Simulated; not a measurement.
Relaxing lutetium (fcc)

Theory: DFT, PBE, plane waves (420 eV) with PAW, scalar-relativistic.

k-point mesh 11×11×11, Fermi-Dirac smearing 0.1 eV, no spin polarisation. Cell and atoms relax.

Starting structure:

```yaml
crystal:
  lattice:
    - [0.00000, 2.45233, 2.45233]
    - [2.45233, 0.00000, 2.45233]
    - [2.45233, 2.45233, 0.00000]
  atoms:
    - { symbol: Lu, position: [0.00000, 0.00000, 0.00000] }
```

**Question.** What cell does the relaxation end in?

**Answer.** Fm-3m with a = 4.883 Å; 29.10 Å³ per atom against 29.50 at the start (-1.3 %).

**Question.** How much energy does the relaxation gain?

**Answer.** 0.8 meV per atom.

Path of the relaxation (the plane waves are chosen anew near the end, which can shift the energy a little):

```tsv
step	E − E(final) (meV/atom)	V (Å³/atom)	P (GPa)	max force (eV/Å)
0	0.80	29.496	-0.60	0.000
1	-0.10	29.099	-0.04	0.000
2	0.00	29.099	-0.04	0.000
```

The PBE relaxation behind this took 9.6 s of wall time on one thread (processor not recorded). The program was a development build.
